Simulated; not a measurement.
NaTaI6 in 8 trial structures

NaTaI6 was placed in 8 structures, borrowed from other compounds or built from prototypes, and relaxed with PBEsol and then r2SCAN+rVV10 in a plane-wave code, symmetry kept. Energies are static, from a final single point; gaps are the least over its mesh and special points. Computed values alone, no measurements; non-magnetic cells, some hypothetical.

```csv
start,ends in,volume (Å³/atom),"energy, r2SCAN+rVV10 (meV/atom)","gap, r2SCAN+rVV10 (eV)",shaken (PBEsol)
LaAlH6 type (No. 166),R-3m,49.55,69,1.34,not tested
LiVF6 type (No. 225),Fm-3m,50.89,137,1.18,falls 95 meV
MgTiF6 type (No. 148),R-3,37.59,0,1.13,returns (8 atoms)
TiCuF6 type (No. 2),R-3,37.57,0,1.14,returns (8 atoms)
TiAlNi6 type (No. 123),P4/mmm,35.54,950,metal,falls 618 meV
MgZrF6 type (No. 225),Fm-3m,50.89,137,1.18,falls 95 meV
KCrF6 type (No. 148),R-3,40.70,18,1.19,returns (8 atoms)
TaNbAl6 type (No. 123),P4/mmm,32.23,893,metal,falls 600 meV
```
Energies count from the lowest cell; the last column tells what a randomly displaced small cell does when relaxed without symmetry, which tests only the distortions that fit it.

Of the symmetric cells the lowest is the one started from MgTiF6 type (No. 148), which ends in R-3 (No. 148), 18 meV an atom below the next (KCrF6 type (No. 148)). With PBEsol some shaken cells land within 15 meV an atom of the lowest symmetric one. Other structures, not tried here, could lie lower.

The start from TiCuF6 type (No. 2) relaxes into the same structure as MgTiF6 type (No. 148). The start from MgZrF6 type (No. 225) relaxes into the same structure as LiVF6 type (No. 225). The cells shaken are PBEsol's, whose volumes can differ from those tabled by ten per cent. The falls are PBEsol's, in meV an atom on the shaken cell's own mesh; a cell that falls isn't a minimum, and its place in the table may change once it distorts.

The cells in order of energy (the first three):
- MgTiF6 type (No. 148): R-3, 37.59 Å³ an atom. Na has 6 I at 3.15 Å; Ta has 6 I at 2.75 Å; I has 1 Ta at 2.75 Å and 1 Na at 3.15 Å.
- KCrF6 type (No. 148): R-3, 40.70 Å³ an atom. Na has 6 I at 3.16 Å; Ta has 6 I at 2.76 Å; I has 1 Ta at 2.76 Å and 1 Na at 3.16 Å.
- LaAlH6 type (No. 166): R-3m, 49.55 Å³ an atom. Around Na lie 6 I at 3.19 Å; around Ta lie 6 I at 2.76 Å; around I lie 1 Ta at 2.76 Å and 1 Na at 3.19 Å.

The lowest symmetric cell:
```
Na Ta I
1.0
     3.61646    2.08796    6.63820
    -3.61646    2.08796    6.63820
     0.00000   -4.17593    6.63820
Na Ta I
1 1 6
Direct
  0.50000 0.50000 0.50000
  0.00000 0.00000 0.00000
  0.59708 0.94607 0.22074
  0.94607 0.22074 0.59708
  0.77926 0.40292 0.05393
  0.05393 0.77926 0.40292
  0.40292 0.05393 0.77926
  0.22074 0.59708 0.94607
```

Spin-orbit coupling is left out, which matters wherever the heavy atoms make up the band edges.

Wall-clock times with 8 atoms in the input: r2SCAN+rVV10 single point (8 runs), 17 to 75 s each; PBEsol relaxation (15 runs), 18 s to 10 min each; r2SCAN+rVV10 relaxation (8 runs), 62 s to 2.6 min each. They ran on 4 threads of various Arm Neoverse and Intel Xeon processors. Launch command: `dft run input.yaml --threads 4 --pin off --max-ram 4608MiB --backend cpu --events-out ev --progress --plain --runs-dir out`. The times give a sense of scale, and aren't a controlled comparison. The hosts were shared with other jobs. The program was a development build.
